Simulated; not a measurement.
**Levels of theory for B2SbN (ordering on zincblende)**

All numbers come from an electronic-structure code. (Calculated; non-magnetic; the phase may be known or hypothetical.)

Structure: an ordered 8-atom cell of B2SbN on the zincblende lattice (P-4m2), at its r2SCAN minimum. It is tetragonal, P-4m2 (No. 115); a = 3.180 Å, c = 8.979 Å in the conventional setting, 11.35 Å³ an atom. N is surrounded by 4 B at 1.77–1.79 Å; B is surrounded by 4 N at 1.77 Å; B is surrounded by 2 N at 1.79 Å and 2 Sb at 2.17 Å; Sb is surrounded by 4 B at 2.13–2.17 Å and 4 Sb at 3.18 Å; B is surrounded by 4 Sb at 2.13 Å.

```cif
data_structure
_symmetry_space_group_name_H-M 'P-4m2'
_symmetry_Int_Tables_number 115
_cell_length_a 3.1804
_cell_length_b 3.1804
_cell_length_c 8.9788
_cell_angle_alpha 90.000
_cell_angle_beta 90.000
_cell_angle_gamma 90.000
_cell_volume 90.82
loop_
_atom_site_label
_atom_site_type_symbol
_atom_site_symmetry_multiplicity
_atom_site_Wyckoff_symbol
_atom_site_fract_x
_atom_site_fract_y
_atom_site_fract_z
_atom_site_occupancy
N1 N 2 g 0.50000 0.00000 0.08623 1
B1 B 1 b 0.50000 0.50000 0.00000 1
B2 B 2 e 0.00000 0.00000 0.82142 1
Sb1 Sb 2 g 0.50000 0.00000 0.65758 1
B3 B 1 c 0.50000 0.50000 0.50000 1
```

Relaxed lattice by functional, symmetry kept:
```tsv
functional	k mesh	a (Å)	c (Å)	volume (Å³/atom)
PBE	8×8×4	3.186	9.025	11.45
r2SCAN	8×8×4	3.180	8.979	11.35
```

Band edges at fixed r2SCAN geometry:

| level | k mesh | gap (eV) | kind | edges | least direct gap (eV) | rough cost |
| --- | --- | --- | --- | --- | --- | --- |
| PBE | 8×8×4 | none (overlap 0.06) | – | – | – | 30 core-seconds |
| PBE+SOC | 8×8×4 | 0.03 | direct | Γ–Z (0.50) | 0.03 | 2.1 core-minutes |
| r2SCAN | 8×8×4 | 0 | – | – | – | 40 core-seconds |

All runs use a smearing of 0.02 eV.
Wave cutoffs: 420 eV, 500 eV (r2SCAN). Set aside, since their points miss a band edge that the other levels read or their mesh is too coarse: HSE06.
Costs come from shared machines and give only the order; PBE's includes the band path. The runs had 4 threads of Arm Neoverse V1, on a shared host.

r2SCAN gives a gap of zero: filled and empty bands touch at Γ. With PBE+SOC the gap is 0.03 eV and direct, at Γ–Z (0.50 of the way from Γ). (With 0.02 eV of smearing so small a gap leaves both edges partly filled, and it could close between the points sampled.)

The levels disagree on the kind of gap: direct with PBE+SOC; zero gap with r2SCAN; no gap with PBE.

Only the levels marked +SOC include spin-orbit coupling.

Overlapping bands make a metal at that level, for which these meshes are coarse; small forces, stresses and energy differences are uncertain. A small overlap in a semilocal functional can be an artefact that a hybrid or GW lifts.
